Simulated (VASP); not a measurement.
The system is LaP.

```
CELL_PARAMETERS angstrom
0.00000 3.31641 3.31641
3.31641 0.00000 3.31641
3.31641 3.31641 0.00000
ATOMIC_POSITIONS crystal
La 0.00000 0.00000 0.00000
P 0.25000 0.25000 0.25000
```

The cell was built by a generator and needn't be a form met in nature.

Base run:

* Program: VASP 6.6.1
* Functional: PBEsol
* Potentials or basis: VASP PAW PBE potentials, release 64 (La, P)
* Cutoff: 520 eV
* k mesh: 4 × 4 × 4
* Occupations: gaussian, width 0.01 eV
* Spin: no spin polarisation

Its results: band gap on the k mesh 1.43 eV, direct; pressure -1.9 GPa.

Task: The run is repeated on the same cell with these changes: functional from PBEsol to HSE06; further incar settings from ALGO = Fast; EDIFF = 1e-07; NBANDS = 15 to ALGO = Normal; EDIFF = 1e-06; NBANDS = 15. What comes out?

Result: Band gap on the k mesh 2.11 eV, direct; pressure -0.4 GPa.

Caveats: the PAW data sets were made with another functional, which shifts forces and pressure a little; spin-orbit coupling is left out, which moves the levels of the heavy elements.

A k mesh can miss the band edges.

Not every run made on this cell is shown here.

Wall times with 2 atoms in the input: PBEsol single point, 46 s; HSE06 single point, 8.9 min. They ran on one MPI rank of Intel Xeon Platinum 8259CL (Skylake/Cascade Lake). Launch command: `mpirun -np 1 vasp_std > vasp.out`. The times give a sense of scale, and aren't a controlled comparison. The hosts were shared, so the times are rough.
